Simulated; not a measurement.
Space group Fm-3m (No. 225). a = 6.321 Å, b = 6.321 Å, c = 6.321 Å, α = 90.00°, β = 90.00°, γ = 90.00°
| atom | site | symmetry | x | y | z |
| --- | --- | --- | --- | --- | --- |
| Dy | 4a | m-3m | 0.0000 | 0.0000 | 0.0000 |
| Bi | 4b | m-3m | 0.5000 | 0.0000 | 0.0000 |

Equation of state of this DyBi structure (not necessarily the ground state), with shape and atoms relaxed at each volume where symmetry leaves them free. It has no gap at any of these volumes. The calculation used DFT PBE, scalar-relativistic, plane waves, PAW, and for the lanthanide a 4f-in-core norm-conserving potential.

Settings: cutoff 630 eV, Γ-centred mesh 16×16×16 on the computed 2-atom cell, Gaussian smearing of 0.10 eV; no spin polarisation.

```
V (Å³/atom)  E − E(largest V) (meV/atom)  P (GPa)
     27.777                        50.65     9.10
     28.724                         5.48     6.26
     29.671                       -24.18     3.84
     30.618                       -40.59     1.77
     31.565                       -45.65    -0.01
     32.512                       -41.01    -1.52
     33.459                       -28.08    -2.82
     34.722                         0.00    -4.26
```

Fit a third-order Birch–Murnaghan equation, E = E0 + (9V0B0/16)·[(x − 1)³B0' + (x − 1)²(6 − 4x)] with x = (V0/V)^(2/3), to E(V).

V0 = 31.56 Å³/atom, B0 = 55 GPa, B0' = 4.2.

Spin-orbit coupling is left out, which matters for the bands of heavy elements.

The cell was found from a structure generator's guess, not taken from experiment.

The lanthanide is trivalent by construction, without f bands, f moments or other valences.

Cost: one of the runs behind this, the PBE cell relaxation (2 atoms in its input), took 36 s (wall time) on one thread of Intel Xeon at 2.7 GHz, with a peak memory of 0.56 GiB. The command was `dft run input.yaml --threads 1 --pin off --max-ram 2560MiB --backend cpu --events-out ev --progress --plain --runs-dir out`. The host was shared, so the time is rough. The program was a development build.
